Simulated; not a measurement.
Method: DFT PBE, scalar-relativistic, plane waves, PAW. All cells share a 420 eV cutoff and Γ-centred k meshes spaced at most about 0.3 Å⁻¹ (about 0.25 or finer for metals, 2π included). No spin polarisation.

Each guess is relaxed in cell and atoms at zero pressure, on a coarse mesh first where it starts far from rest and then on a converged one. The steps can't lower the symmetry of the start, but it can rise. Energies are static (0 K, no zero-point motion).

Two unrelaxed guesses for LaNb4O:

A.

Space group P4/mmm (No. 123). a = 4.956 Å, b = 4.956 Å, c = 4.747 Å, α = 90.00°, β = 90.00°, γ = 90.00°
```
atom  site  symmetry       x       y       z
  La    1c     4/mmm  0.5000  0.5000  0.0000
  Nb    4i      2mm. 0.0000  0.5000  0.7624
   O    1a     4/mmm  0.0000  0.0000  0.0000
```

B.

Space group P-6m2 (No. 187). a = 4.240 Å, b = 4.240 Å, c = 6.808 Å, α = 90.00°, β = 90.00°, γ = 120.00°
```json
{"atom": "La", "site": "1a", "symmetry": "-6m2", "x": "0.0000", "y": "0.0000", "z": "0.0000"}
{"atom": "Nb", "site": "2h", "symmetry": "3m.", "x": "0.3333", "y": "0.6667", "z": "0.3110"}
{"atom": "Nb", "site": "2i", "symmetry": "3m.", "x": "0.6667", "y": "0.3333", "z": "0.7761"}
{"atom": "O", "site": "1b", "symmetry": "-6m2", "x": "0.0000", "y": "0.0000", "z": "0.5000"}
```

Problem. Where do they end, and which end is lower?

Solution. A ends lower, by 0.41 eV/atom. A: P4/mmm at 19.4 Å³/atom → P4/mmm at 21.8 Å³/atom; B: P-6m2 at 17.7 Å³/atom → P6/mmm at 19.1 Å³/atom. Counting La or Nb atoms around O (for each partner element, those within 1.25 times its shortest distance or 1.15 times the sum of covalent radii, where it is the nearest in units of that sum or under 1.3), the end of A has O 4 and the end of B has O 2. End of A. Conventional cell: a = 3.730 Å, c = 9.415 Å. La has 4 O at 2.64 Å, 4 La at 3.73 Å and 8 Nb at 3.88 Å; around Nb lie 5 Nb at 2.61–2.64 Å, 8 Nb at 3.71–3.73 Å, 2 La at 3.88 Å and 2 O at 3.88 Å; O has 4 La at 2.64 Å. End of B. Conventional cell: a = 4.964 Å, c = 5.382 Å. La has 2 O at 2.69 Å and 12 Nb at 3.17 Å; Nb has 2 Nb at 2.68–2.70 Å, 3 Nb at 2.87 Å, 3 O at 3.16 Å and 3 La at 3.17 Å; around O lie 2 La at 2.69 Å and 12 Nb at 3.16 Å.

Ends held by symmetry can be saddle points. Even the lowest of the cells shown lies +0.11 eV/atom against the elements. A magnetic state wasn't ruled out in cells without spin, among them P4/mmm, P6/mmm. Some types were kept out of the candidates beforehand, so the set may lack a known form.
